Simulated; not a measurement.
Write the native input for the program that does the following.

```
Task                : projected density of states
Functional          : LDA
Potentials or basis : built-in PAW
Cutoff              : 420 eV (not typed: the program's choice for these potentials)
k mesh              : 10 × 10 × 6
Occupations         : fermi-dirac, width 0.05 eV
Spin                : no spin polarisation
Hubbard terms       : Cu d U = 4 eV
Hubbard projectors  : ortho-atomic (the default)
Double counting     : fll (the default)
```

The system is CuO.

```xyz
4
Lattice="3.1795 0.0000 0.0000 -1.5898 2.7536 0.0000 0.0000 0.0000 4.4315" Properties=species:S:1:pos:R:3 pbc="T T T"
Cu    0.0000    0.0000    0.0000
Cu    0.0000    0.0000    2.2157
O     0.0000    1.8357    1.1079
O     1.5898    0.9179    3.3236
```

Measurements of this composition are mostly on another form, of space group No. 15.

These files were run (other wordings do the same):

input.yaml

```yaml
crystal:
  lattice:
    - [3.1795331, 0.0, 0.0]
    - [-1.58976655, 2.75355644, 0.0]
    - [0.0, 0.0, 4.43149073]
  atoms:
    - { symbol: Cu, position: [0.0, 0.0, 0.0] }
    - { symbol: Cu, position: [0.0, 0.0, 0.5] }
    - { symbol: O, position: [0.3333333333, 0.6666666667, 0.25] }
    - { symbol: O, position: [0.6666666667, 0.3333333333, 0.75] }
hamiltonian:
  xc: lda
  pseudopotentials: { kind: paw }
  hubbard: { sites: [{ species: Cu, l: d, u_eff: 4.0 }] }
kpoints:
  mp_grid: { grid: [10, 10, 6] }
scf:
  occupations: { method: fermi_dirac, width: 0.05 }
  n_extra_bands: 10
output:
  forces: true
  stress: true
  eigenvalues: true
  dos: { projected: true, de: 0.05, nscf_kmesh: { grid: [15, 15, 9] } }
  write_density: true
  write_potential: true
  elf: true
  volumetric_format: npy
```

Potentials or basis: built-in PAW.

Run with:

```sh
$ dft run input.yaml --threads 2 --pin off --max-ram 5632MiB --backend cpu --events-out ev --progress --plain --runs-dir out
```

Results of the run:

```yaml
Pressure: -7.9 GPa
Band_gap_on_the_k_mesh: none (metal or under the smearing width)
Density_of_states_at_the_Fermi_level: 3.42 states/eV per cell
```

Caveat: the pressure holds a Pulay correction of +1.0 GPa for the finite cutoff; the run has no spin polarisation; U without spin polarisation on a metal has little footing; the PAW data sets come from PBE, with cores solved anew for the run's functional, which leaves a small shift of forces and pressure.

Wall time 7.1 s on 2 threads of Arm Neoverse V2, with other jobs on the host, peak memory 0.41 GiB.
